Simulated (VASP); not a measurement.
Input of a VASP 6.6.1 run:

File INCAR:

```
PREC = Accurate
ENCUT = 400
EDIFF = 1E-6
ISMEAR = 0
SIGMA = 0.01
LREAL = F
LASPH = T
NELM = 100
ALGO = Fast
ISIF = 2
LWAVE = F
LCHARG = F
GGA = RP
NBANDS = 15
ISYM = 0
```

KPOINTS

```
regular mesh
0
Gamma
  1 1 1
```

File POSCAR:

```
HO                                      
1.0
   12.9224456750      0.0000000000      0.0000000000
    0.0000000000     13.4224456750      0.0000000000
    0.0000000000      0.0000000000     13.9224456750
  O               H             
     2     2
Selective dynamics
Direct
     0.5001445393000026    0.5246140216000015    0.5468873717999969   F   F   F
     0.4997889863411583    0.4795034625592877    0.4499035220229276   T   T   T
     0.4987949417967575    0.4631006350165688    0.5844984192436611   T   T   T
     0.5011787403049618    0.5410023560519225    0.4122957710809450   T   T   T
```

Potentials or basis: VASP PAW PBE potentials, release 64 (O, H).

Launch:

```bash
$ cat potpaw_PBE.64/O/POTCAR potpaw_PBE.64/H/POTCAR > POTCAR
$ mpirun -np 1 vasp_gam > vasp.out
```

Problem. Estimate the gap between the frontier levels.

Solution. 4.05 eV.

Problem. What does it give for the largest force?

Solution. 0.300 eV/Å.

Forces in eV/Å, atoms in the order of the input:
```
O    0.001  0.111  0.279
O   -0.001 -0.117 -0.275
H    0.000 -0.001  0.017
H    0.001  0.007 -0.022
```

Caveat: the PAW data sets were made with another functional, which shifts forces and pressure a little.

Timing: the RPBE single point behind this (4 atoms in its input) took 71 s on one MPI rank of Intel Xeon 6975P-C (Granite Rapids). The host was shared with other jobs.
